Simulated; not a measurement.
The cell below belongs to a search over invented structures; it isn't taken from experiment.

Input and command of a plane-wave DFT calculation:

```yaml
crystal:
  lattice:
    - [8.093618861, 0.0, 0.0]
    - [0.0, 8.093618861, 0.0]
    - [0.0, 0.0, 8.093618861]
  atoms:
    - { symbol: Ag, position: [0.8525151787, 0.8525151787, 0.8525151787] }
    - { symbol: Ag, position: [0.6474848213, 0.1474848213, 0.3525151787] }
    - { symbol: Ag, position: [0.3525151787, 0.6474848213, 0.1474848213] }
    - { symbol: Ag, position: [0.1474848213, 0.3525151787, 0.6474848213] }
    - { symbol: Ag, position: [0.3525151787, 0.8525151787, 0.6474848213] }
    - { symbol: Ag, position: [0.6474848213, 0.3525151787, 0.8525151787] }
    - { symbol: Ag, position: [0.8525151787, 0.6474848213, 0.3525151787] }
    - { symbol: Ag, position: [0.1474848213, 0.1474848213, 0.1474848213] }
    - { symbol: I, position: [0.6452095446, 0.6452095446, 0.6452095446] }
    - { symbol: I, position: [0.3547904554, 0.3547904554, 0.3547904554] }
    - { symbol: I, position: [0.1452095446, 0.6452095446, 0.8547904554] }
    - { symbol: I, position: [0.8547904554, 0.1452095446, 0.6452095446] }
    - { symbol: I, position: [0.6452095446, 0.8547904554, 0.1452095446] }
    - { symbol: I, position: [0.8547904554, 0.3547904554, 0.1452095446] }
    - { symbol: I, position: [0.1452095446, 0.8547904554, 0.3547904554] }
    - { symbol: I, position: [0.3547904554, 0.1452095446, 0.8547904554] }
basis:
  ecutwfc: 420
kpoints:
  mp_grid: { grid: [4, 4, 4] }
hamiltonian:
  xc: pbe
scf:
  occupations: { method: gaussian, width: 0.02 }
output:
  forces: true
  stress: true
  eigenvalues: true
relax:
  adjacent_minimum: "off"
  f_tol: 0.01
  max_steps: 80
  cell: { stress_tol: 0.05 }
```

```bash
dft run input.yaml --threads 1 --pin off --max-ram 2560MiB --backend cpu --events-out ev --progress --plain --runs-dir out
```

Processor: Arm Neoverse V1, 1 thread, on a host shared with other jobs.

Question: How long does it run, and how much memory does it take?

Answer: About 7.1 min, peak memory 1.2 GiB. It solves 173 bands at 11 k points (after reduction by symmetry) with about 10251 plane waves (on the last cell), in 34 SCF iterations over 5 ionic steps.
